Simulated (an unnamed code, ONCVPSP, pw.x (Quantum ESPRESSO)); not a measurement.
# pw.x on diamond Ge: one setting changed

Potential: optimised norm-conserving Vanderbilt (ONCV), ONCVPSP 4.0.1.1 (patched build), PBE; core [Ar] 3d10, reference 4s2 4p1; waves: 4s: rc 1.80 bohr, ncon 4, nbas 6, qcut 4.3 1/bohr, 3 projectors, debl 1.7 Ha; 4p: rc 2.22 bohr, ncon 4, nbas 8, qcut 4.6 1/bohr, 1 projector; d scattering state at 0.23 Ha: rc 1.70 bohr, ncon 5, nbas 10, qcut 5.7 1/bohr, 1 projector; local part: polynomial inside 1.50 bohr (lpopt 5, dvloc0 0 Ha); core correction: none.

The reference run (k-mesh 8³, cutoffs 45/180 Ry, Fermi–Dirac 0.01 Ry, mixing_beta 0.4, conv_thr 1e-9, no spin) gives -0.62 GPa at 23.951 Å³/atom, where all-electron LAPW gives 0.00 GPa. This run, with its own iteration cap, changes smearing to fermi, a wrong or extreme entry chosen on purpose.

```
&control
  calculation='scf', prefix='x', pseudo_dir='./', outdir='./tmp', tstress=.true., disk_io='none'
/
&system
  ibrav=0, nat=2, ntyp=1, ecutwfc=45, ecutrho=180, nbnd=11,
  occupations='smearing', smearing='fermi', degauss=0.01
/
&electrons
  conv_thr=1e-09, mixing_beta=0.4, electron_maxstep=70
/
ATOMIC_SPECIES
Ge 1.0 Ge.UPF
CELL_PARAMETERS angstrom
  0.00000000 2.88253474 2.88253474
  2.88253474 0.00000000 2.88253474
  2.88253474 2.88253474 0.00000000
ATOMIC_POSITIONS crystal
Ge 0.0000 0.0000 0.0000
Ge 0.2500 0.2500 0.2500
K_POINTS automatic
8 8 8 0 0 0
```

```bash
pw.x < Ge.scf.in > Ge.scf.out
```

Task: How does the run end?

Result: It stops with "set_occupations: smearing fermi unknown".

```
Error in routine  set_occupations (1):
      smearing fermi unknown
```

Run time: one of the runs behind this, made with ONCVPSP, needed 2.8 s of wall time on one thread of Arm Neoverse V2. Launch command: `oncvpsp.x < Ge.dat > Ge.out`. The host was shared, so the time is rough. The version of Quantum ESPRESSO was 7.5.
